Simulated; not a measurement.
Theory: DFT PBE, scalar-relativistic, plane waves, PAW, and for the lanthanide a 4f-in-core norm-conserving potential. Settings: cutoff 690 eV, Γ-centred meshes spaced at most about 0.3 Å⁻¹, and about 0.25 Å⁻¹ or finer for metals (2π included), Gaussian smearing. No spin polarisation.

These are static total energies at zero pressure.

Question: Order these relaxed structures of TbSi₃W₂ by energy, lowest first, with the energy over the lowest of them.
A.

```cif
data_structure
_symmetry_space_group_name_H-M 'P6/mmm'
_symmetry_Int_Tables_number 191
_cell_length_a 5.3263
_cell_length_b 5.3263
_cell_length_c 4.1220
_cell_angle_alpha 90.000
_cell_angle_beta 90.000
_cell_angle_gamma 120.000
_cell_volume 101.27
loop_
_atom_site_label
_atom_site_type_symbol
_atom_site_symmetry_multiplicity
_atom_site_Wyckoff_symbol
_atom_site_fract_x
_atom_site_fract_y
_atom_site_fract_z
_atom_site_occupancy
Tb1 Tb 1 a 0.00000 0.00000 0.00000 1
Si1 Si 3 g 0.50000 0.50000 0.50000 1
W1 W 2 c 0.33333 0.66667 0.00000 1
```

B.

```cif
data_structure
_symmetry_space_group_name_H-M 'P-3m1'
_symmetry_Int_Tables_number 164
_cell_length_a 4.2526
_cell_length_b 4.2526
_cell_length_c 6.7378
_cell_angle_alpha 90.000
_cell_angle_beta 90.000
_cell_angle_gamma 120.000
_cell_volume 105.52
loop_
_atom_site_label
_atom_site_type_symbol
_atom_site_symmetry_multiplicity
_atom_site_Wyckoff_symbol
_atom_site_fract_x
_atom_site_fract_y
_atom_site_fract_z
_atom_site_occupancy
Tb1 Tb 1 b 0.00000 0.00000 0.50000 1
Si1 Si 2 d 0.33333 0.66667 0.25394 1
Si2 Si 1 a 0.00000 0.00000 0.00000 1
W1 W 2 d 0.33333 0.66667 0.87826 1
```

C.

```cif
data_structure
_symmetry_space_group_name_H-M 'Cmmm'
_symmetry_Int_Tables_number 65
_cell_length_a 5.3011
_cell_length_b 9.1587
_cell_length_c 4.2144
_cell_angle_alpha 90.000
_cell_angle_beta 90.000
_cell_angle_gamma 90.000
_cell_volume 204.61
loop_
_atom_site_label
_atom_site_type_symbol
_atom_site_symmetry_multiplicity
_atom_site_Wyckoff_symbol
_atom_site_fract_x
_atom_site_fract_y
_atom_site_fract_z
_atom_site_occupancy
Tb1 Tb 2 a 0.00000 0.00000 0.00000 1
Si1 Si 4 i 0.50000 0.83020 0.00000 1
Si2 Si 2 c 0.50000 0.00000 0.50000 1
W1 W 4 f 0.25000 0.75000 0.50000 1
```

Answer: B (0 meV/atom), C (21 meV/atom), A (67 meV/atom). Forms: B P-3m1; C Cmmm; A P6/mmm. Counting Si atoms around Tb and W (those within 1.25 times the shortest such distance or 1.15 times the sum of covalent radii, 1.27 where that leaves under three; a plus sign parts nearer from farther groups): B has Tb 6+2, W 7; C has Tb 6+4, W 6; A has Tb 12, W 6. All come from invented guesses. The lowest form computed isn't among them: it has space group P2_1/m (No. 11), 17.6 Å³/atom and lies 14 meV/atom below the best shown.

For metals, differences of a few meV/atom aren't resolved. Spin–orbit coupling, which can matter for W, is left out. Cells relaxed within their symmetry can be saddle points. Some structure types and database cells were kept out of the candidates from the start, so a known form may be missing.

The lanthanide is trivalent by construction, without f bands, f moments or other valences.
